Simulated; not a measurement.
## Ba3Fe: from a trial structure to a relaxed crystal

Level of theory: DFT PBE, scalar-relativistic, plane waves, PAW. Cutoff 420 eV, Γ-centred k mesh, Gaussian smearing, collinear spin, first started from parallel moments.

Ba3Fe was placed on the Li3N structure type (P6/mmm, No. 191), with Fe in place of N, Ba in place of Li, at a guessed volume.

```
Ba Fe
1.0
     5.21519    0.00000    0.00000
    -2.60760    4.51649    0.00000
     0.00000    0.00000    5.50409
Ba Fe
3 1
Direct
  0.00000 0.00000 0.50000
  0.33333 0.66667 0.00000
  0.66667 0.33333 0.00000
  0.00000 0.00000 0.00000
```

Cell and atoms relax at zero pressure; the relaxation can't lower the symmetry of the start. After a coarse first stage the cell is made exact in the group found at 0.06 Å.

The zero of energy is the elements' standard structures at the same level; no fitted shifts are applied.

(1) Describe the relaxed structure.

(2) What are its volume, energy, gap and moment?

Results:

(1) It keeps P6/mmm (No. 191). The result has the Li3N structure. Conventional cell: a = 6.193 Å, c = 6.041 Å. Ba on Wyckoff site b (1 atom of the primitive cell) has 2 Fe at 3.02 Å; around Ba on Wyckoff site c (2 atoms of the primitive cell) lie 3 Ba at 3.58 Å and 3 Fe at 3.58 Å; Fe has 2 Ba at 3.02 Å and 6 Ba at 3.58 Å.

```xyz
4
Lattice="6.1925 0.0000 0.0000 -3.0963 5.3629 0.0000 0.0000 0.0000 6.0411" Properties=species:S:1:pos:R:3 pbc="T T T"
Ba    0.0000    0.0000    3.0205
Ba    0.0000    3.5753    0.0000
Ba    3.0963    1.7876    0.0000
Fe    0.0000    0.0000    0.0000
```

(2) The volume per atom is 50.16 Å³. The density is 3.87 g/cm³. The energy over the elements is 0.57 eV/atom and the gap on the 12×12×8 mesh is 0 eV (a metal). The net moment per atom is 0.41 μB. The largest site moment is 2.67 μB.

The final run used a 12×12×8 mesh on its 4-atom cell and 0.10 eV smearing. The k mesh leaves about 4 meV/atom of noise in metals. Symmetry constrained the relaxation, so the result can be a saddle point. The steps took about 14 core-minutes in all.